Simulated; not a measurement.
**Gradients around a point defect in SiO2 with phosphorus replacing Si**

Defect: phosphorus replacing Si, cell charge +1, 54 atoms; a supercell of SiO2 (quartz type, P3_121) built from a COD entry, with the ions relaxed around the defect (PBE).

```cif
data_Si17PO36
_symmetry_space_group_name_H-M 'C2'
_symmetry_Int_Tables_number 5
_cell_length_a 8.5144
_cell_length_b 14.7474
_cell_length_c 10.8182
_cell_angle_alpha 90.000
_cell_angle_beta 90.000
_cell_angle_gamma 90.000
loop_
_atom_site_label
_atom_site_type_symbol
_atom_site_symmetry_multiplicity
_atom_site_Wyckoff_symbol
_atom_site_fract_x
_atom_site_fract_y
_atom_site_fract_z
P P 2 b 0.5000 0.3248 0.5000
Si2 Si 2 a 0.5000 0.3213 0.0000
Si3 Si 2 b 0.5000 0.9889 0.5000
Si4 Si 2 a 0.5000 0.9868 0.0000
Si5 Si 2 b 0.5000 0.6545 0.5000
Si6 Si 2 a 0.5000 0.6568 0.0000
Si7 Si 4 c 0.7330 0.0886 0.3313
Si8 Si 4 c 0.7323 0.0883 0.8329
Si9 Si 4 c 0.7353 0.7565 0.3316
Si10 Si 4 c 0.7343 0.7547 0.8342
Si11 Si 4 c 0.2359 0.9231 0.3333
Si12 Si 4 c 0.2315 0.9225 0.8354
O19 O 4 c 0.7942 0.0234 0.2203
O20 O 4 c 0.7987 0.0226 0.7221
O21 O 4 c 0.3022 0.1876 0.2283
O22 O 4 c 0.2967 0.1899 0.7225
O23 O 4 c 0.2893 0.8554 0.2246
O24 O 4 c 0.2902 0.8570 0.7222
O25 O 4 c 0.6378 0.9238 0.5551
O26 O 4 c 0.6374 0.9222 0.0557
O27 O 4 c 0.1340 0.0904 0.5603
O28 O 4 c 0.1378 0.0933 0.0576
O29 O 4 c 0.6276 0.2630 0.5554
O30 O 4 c 0.6380 0.2568 0.0545
O31 O 4 c 0.5687 0.0524 0.3899
O32 O 4 c 0.5686 0.0501 0.8888
O33 O 4 c 0.5767 0.7205 0.3953
O34 O 4 c 0.5672 0.7202 0.8884
O35 O 4 c 0.5670 0.3859 0.3966
O36 O 4 c 0.5655 0.3854 0.8887
```

One atom of each set is listed; the run and its k-mesh use a cell of 54 atoms with edges of 8.51, 8.51, 10.82 Å.

Computed with an electronic-structure code: DFT, r2SCAN, plane waves and PAW, scalar-relativistic, 500 eV cutoff, Γ-centred 3×3×2 k-points, Fermi–Dirac smearing 0.01 eV, cell charge +1.

C_Q = eQV_zz/h, which is 24.18 MHz for Q = 1 b and V_zz = 10²¹ V/m²; η = (V_xx − V_yy)/V_zz.

Moments used: Q(17O) = -25.58 mb. A dash for C_Q marks nuclei without such a moment.

The last gradient column comes from a run on the pure host: its own cell of 9 atoms at the same lattice, r2SCAN, 6×6×5 k-points, ions relaxed with PBE. Small differences can come from the two k-meshes. The host run has forces up to 0.3 eV/Å, so its positions are off equilibrium and its gradients hang on them. Its pressure is -3 GPa.

Question: What gradients do the nuclei at and around the defect feel?

Answer: The run is not spin-polarised.

```tsv
site	atoms alike	distance (Å)	V_zz (10²¹ V/m²)	η	C_Q (MHz)	V_zz (η) in the pure host
P	1	0.00	1.05	0.72	–	Si 0.60 (0.56)
O29	2	1.54	12.92	0.18	-7.99	9.21 (0.25)
O35	2	1.55	12.89	0.22	-7.97	9.21 (0.25)
Si11	2	3.06	3.39	0.12	–	0.60 (0.56)
Si9	2	3.07	3.62	0.32	–	0.60 (0.56)
O25	2	3.46	9.16	0.29	-5.66	9.21 (0.25)
O24	2	3.48	9.17	0.22	-5.67	9.21 (0.25)
O22	2	3.57	8.94	0.30	-5.53	9.21 (0.25)
O23	2	3.89	9.42	0.24	-5.83	9.21 (0.25)
O28	2	6.32	9.46	0.24	-5.85	9.21 (0.25)
Si6	1	7.30	0.87	0.37	–	0.60 (0.56)
```

The nearest sites are listed, then the nearest (where missing) and the farthest of each element: 11 of 30 sites, with |V_zz| up to 9.57 on the others.

Against the pure host, among the host's own atoms, the gradient tensor moves most on O29 at 1.54 Å, by 4.36 along its most changed direction (V_zz from 9.21 to 12.92); on Si6, the farthest listed (7.30 Å), it moves by 0.31. On Si11 and Si9 the largest value lies along another axis than in the host, so the two V_zz can't be compared directly.

The impurity has 4 O at 1.54–1.55 Å.

The defect repeats with the cell of 54 atoms, so it feels its images. O28 and Si6 lie about as near to a second image as to the first, so V_zz and η there (zeros too) aren't those beside a lone defect. The relaxation keeps the site symmetry 2 of the start, so the impurity can move only along its axis; a start off the site could end lower. A uniform background compensates the cell's charge. At these positions the forces reach 0.4 eV/Å with r2SCAN.

Cost: of two timed runs behind this (inputs of 9 to 54 atoms), the shorter took 56 s of wall time and the longer 63 s, on 1 to 4 threads of Arm Neoverse N1 or Intel Xeon Platinum 8488C (Sapphire Rapids). Launch command of the longer: `dft run input.yaml --threads 4 --pin off --max-ram 8192MiB --backend cpu --events-out ev --progress --plain --runs-dir out`. The machines were shared with other jobs. The program was a development build.
